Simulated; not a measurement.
**Equation of state of chromium, dhcp**

All numbers below come from an electronic-structure code, DFT, BLYP, plane waves (420 eV) with PAW, scalar-relativistic. (PAW data from PBE, frozen cores regenerated.)

The cell is scaled uniformly from the relaxed one, with fractional coordinates and shape fixed. Energies are extrapolated to zero smearing, pressures are those at the given smearing. Magnetic state: non-magnetic.

| V (Å³/atom) | E − E₀ (meV/atom) | P (GPa) |
| --- | --- | --- |
| 10.823 | 147.5 | 36.02 |
| 11.315 | 60.5 | 21.43 |
| 11.807 | 13.9 | 9.60 |
| 12.298 | 0.0 | 0.00 |
| 12.790 | 12.7 | -7.78 |
| 13.282 | 46.9 | -14.08 |
| 13.774 | 98.5 | -19.16 |

(1) Fit a third-order Birch-Murnaghan equation.

## Answers

(1) V₀ = 12.29 Å³/atom, B₀ = 216 GPa, B₀′ = 4.2.

Cost: 7 timed runs behind this (BLYP equation of state) took 19 to 30 s of wall time each (median 24 s), on 2 threads of Intel Xeon Platinum 8259CL (Skylake/Cascade Lake). Shared hosts; development build.
